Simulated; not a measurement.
**CsAu: the volume at rest**

CsAu in the CsCl structure, starting from this typed cell of 41.16 Å³ an atom.

```
Cs Au
1.0
     4.35000    0.00000    0.00000
     0.00000    4.35000    0.00000
     0.00000    0.00000    4.35000
Cs Au
1 1
Direct
  0.00000 0.00000 0.00000
  0.50000 0.50000 0.50000
```

Computed with an electronic-structure code (plane-wave DFT, scalar-relativistic): k mesh 4×4×4; fixed occupations; no spin. Cell and atoms are relaxed to zero stress with the symmetry kept and no dispersion correction.

Caveats: coarse k mesh.

Task: What volume results under PBE, and how much do the potentials matter?

Result: 
| functional | potentials | cutoff (eV) | volume (Å³/atom) | change (%) |
| --- | --- | --- | --- | --- |
| PBE | all-electron PAW datasets (no frozen core) | 260 | 42.01 | 2.1 |
| PBE | unnamed code hand-made PAW | 617 | 42.01 | 2.1 |
| PBE | PseudoDojo norm-conserving | 1034 | 41.90 | 1.8 |
| PBE | norm-conserving | 1034 | 41.93 | 1.9 |
